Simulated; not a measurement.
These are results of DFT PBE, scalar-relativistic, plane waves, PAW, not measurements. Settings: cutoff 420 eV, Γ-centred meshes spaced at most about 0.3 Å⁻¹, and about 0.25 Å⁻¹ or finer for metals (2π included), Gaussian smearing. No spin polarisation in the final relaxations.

Temperature and zero-point effects are left out.

Two relaxed structures of SiB₃:

1.

Space group P6/mmm (No. 191). a = 3.431 Å, b = 3.431 Å, c = 3.465 Å, α = 90.00°, β = 90.00°, γ = 120.00°
```
atom  site  symmetry       x       y       z
  Si    1a     6/mmm  0.0000  0.0000  0.0000
   B    3g       mmm  0.5000  0.0000  0.5000
```

2.

Space group Cmmm (No. 65). a = 2.914 Å, b = 6.222 Å, c = 4.753 Å, α = 90.00°, β = 90.00°, γ = 90.00°
```json
{"atom": "Si", "site": "2a", "symmetry": "mmm", "x": "0.0000", "y": "0.0000", "z": "0.0000"}
{"atom": "B", "site": "4l", "symmetry": "mm2", "x": "0.5000", "y": "0.0000", "z": "0.6723"}
{"atom": "B", "site": "2d", "symmetry": "mmm", "x": "0.0000", "y": "0.0000", "z": "0.5000"}
```

Question: Which is lower in energy, and by how much?

Answer: Cell 1 is lower, by 188 meV/atom. Cell 1 has space group P6/mmm (No. 191), 8.8 Å³/atom and no gap on its mesh; cell 2 has space group Cmmm (No. 65), 10.8 Å³/atom and no gap. Counting B atoms around Si (those within 1.25 times the shortest such distance or 1.15 times the sum of covalent radii; a plus sign parts nearer from farther groups; the shortest distance is added where it is long for a bond), cell 1 has Si 12 from 2.4 Å and cell 2 has Si 4+2. Cell 1 holds B–B nets (shortest 1.72 Å); cell 2 holds B–B chains (shortest 1.64 Å). Even the lower one lies +0.61 eV/atom against the reference forms of the elements (uncorrected), so neither is stable at this level. In cell 1, around Si lie 12 B at 2.44 Å; B is surrounded by 4 B at 1.72 Å and 4 Si at 2.44 Å. In cell 2, around Si lie 4 B at 2.13 Å and 2 B at 2.38 Å; B on a site of symmetry mm2 is surrounded by 3 B at 1.64–1.67 Å and 2 Si at 2.13 Å; B on a site of symmetry mmm has 4 B at 1.67 Å and 2 Si at 2.38 Å. Both come from invented guesses.

No dispersion correction is applied, so the spacing and binding between layers, chains or molecules are poorly described (Cmmm), and this can change margins and order among such cells. A magnetic state wasn't ruled out in cells without spin, among them P6/mmm, Cmmm. Cells relaxed within their symmetry can be saddle points.

The kagome boron net with silicon between its layers wins by 188 meV/atom, although the Cmmm cell has the shorter B–B and Si–B contacts. Bond length alone therefore doesn't set the order. In Cmmm every atom lies in a flat sheet, which leaves silicon's out-of-plane orbital little to bond with. In P6/mmm silicon meets boron above and below, and many long, individually weak contacts can share electrons in multicentre bonding. This probably favours the denser cell, though missing attraction between the Cmmm sheets may account for part of the margin.

Both cells lie far above the elements because neither suits its atoms: silicon prefers directional tetrahedral bonds, while electron-poor boron favours closed polyhedral clusters. Known silicon borides near this composition are built on B₁₂ icosahedra, a motif absent from both cells. The positive energy of +0.61 eV/atom thus counts against these two frameworks, not against SiB₃ as a compound, and the ranking doesn't identify its ground state.

Of two of the runs behind this (PBE cell relaxation; inputs of 4 atoms), the shorter needed 28 s of wall time and the longer 34 s, on one thread of Arm Neoverse V2. Launch command: `dft run input.yaml --threads 1 --pin off --max-ram 2560MiB --backend cpu --events-out ev --progress --plain --runs-dir out`. The hosts were shared, and the program was a development build.
